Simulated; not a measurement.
The calculation used DFT PBE, scalar-relativistic, plane waves, PAW. All cells share a 420 eV cutoff and Γ-centred k meshes spaced at most about 0.3 Å⁻¹ (about 0.25 or finer for metals, 2π included). No spin polarisation.

All energies are static (0 K, no zero-point motion).

Two relaxed structures of Sc₄BSb₃:

1.

```
CELL_PARAMETERS angstrom
3.71105 0.00000 0.00000
0.00000 4.05664 0.00000
0.00000 0.00000 12.10489
ATOMIC_POSITIONS crystal
Sc 0.00000 0.00000 0.29428
Sc 0.00000 0.50000 0.90089
Sc 0.50000 0.50000 0.13382
Sc 0.50000 0.00000 0.57471
B 0.00000 0.00000 0.09633
Sb 0.00000 0.50000 0.66125
Sb 0.50000 0.50000 0.38228
Sb 0.50000 0.00000 0.95644
```

2.

```
CELL_PARAMETERS angstrom
8.29455 0.00000 0.00000
-4.14727 7.18329 0.00000
0.00000 0.00000 3.20612
ATOMIC_POSITIONS crystal
Sc 0.13192 0.86808 0.50000
Sc 0.13192 0.26384 0.50000
Sc 0.73616 0.86808 0.50000
Sc 0.66667 0.33333 0.50000
B 0.00000 0.00000 0.00000
Sb 0.49406 0.50594 0.00000
Sb 0.49406 0.98813 0.00000
Sb 0.01187 0.50594 0.00000
```

Question: Which would you expect to be lower, and how large is the difference?

Answer: Cell 1 is lower, by 33 meV/atom. Cell 1 has space group Pmm2 (No. 25), 22.8 Å³/atom and no gap on its mesh; cell 2 has space group P-6m2 (No. 187), 23.9 Å³/atom and no gap. The shortest distance is 2.40 Å (Sc–B) in cell 1 and 2.48 Å (Sc–B) in cell 2. The denser one is the lower, and pressure would at first widen the difference. In cell 1, around Sc on its first site lie 1 B at 2.40 Å and 4 Sb at 2.95 Å; B is surrounded by 1 Sc at 2.40 Å, 2 Sb at 2.51 Å, 4 Sc at 2.79 Å and 2 Sc at 3.12 Å; Sb on its first site is surrounded by 5 Sc at 2.90–2.94 Å; 5 more sites not described. In cell 2, Sc on a site of symmetry mm2 is surrounded by 2 B at 2.48 Å and 4 Sb at 3.10 Å; B is surrounded by 6 Sc at 2.48 Å and 2 B at 3.21 Å; Sb has 6 Sc at 2.95–3.10 Å and 2 Sb at 3.21 Å; 1 more site not described. Both come from invented guesses.

These runs have no spin–orbit coupling, which can matter for Sb. Cells relaxed within their symmetry can be saddle points.
